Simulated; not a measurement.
Consider a crystal of Al₂O₃ in space group R32 (No. 155), with Al on 6c; O on 9e. The cell of Al₂O₃ is invented: 4-, 6-connected net, the two elements on its two kinds of vertex.

Level of theory: DFT PBE, scalar-relativistic, plane waves, PAW. Cutoff 420 eV, Γ-centred mesh, Gaussian smearing, no spin polarisation.

Energies over the elements count from the elements' standard structures at the same level (O₂ as a molecule), with no fitted energy shifts.

**Question.** Which cell and coordinates does it relax to?

**Answer.**

Space group R32:H (No. 155). a = 4.717 Å, b = 4.717 Å, c = 7.158 Å, α = 90.00°, β = 90.00°, γ = 120.00°
```
atom  site  symmetry       x       y       z
  Al    6c        3.  0.3333  0.6667  0.9660
   O    9e        .2  0.0305  0.6667  0.1667
```

Around Al lie 3 O at 1.90 Å and 3 O at 2.03 Å; O has 2 Al at 1.90 Å and 2 Al at 2.03 Å. Another local minimum with the same sites may exist.

**Question.** And its energy and gap?

**Answer.** The energy over the elements is −2.569 eV/atom. The gap on the 6×6×6 mesh of the 5-atom cell is 3.37 eV. It lies below the elements, which doesn't yet make it stable against other compounds or structures.

The last run used Gaussian smearing of 0.02 eV. Kohn–Sham gaps at this level usually fall short of measured ones. A structure relaxed within its symmetry needn't be a true minimum.

Wall-clock times with 5 atoms in the input, where recorded: PBE single point, 1.9 s; PBE cell relaxation (2 runs), 11 to 27 s each. They ran on one thread of Arm Neoverse V1. Launch command: `dft run input.yaml --threads 1 --pin off --max-ram 2560MiB --backend cpu --events-out ev --progress --plain --runs-dir out`. Each time covers all that its run computed. The hosts were shared, and the program was a development build.
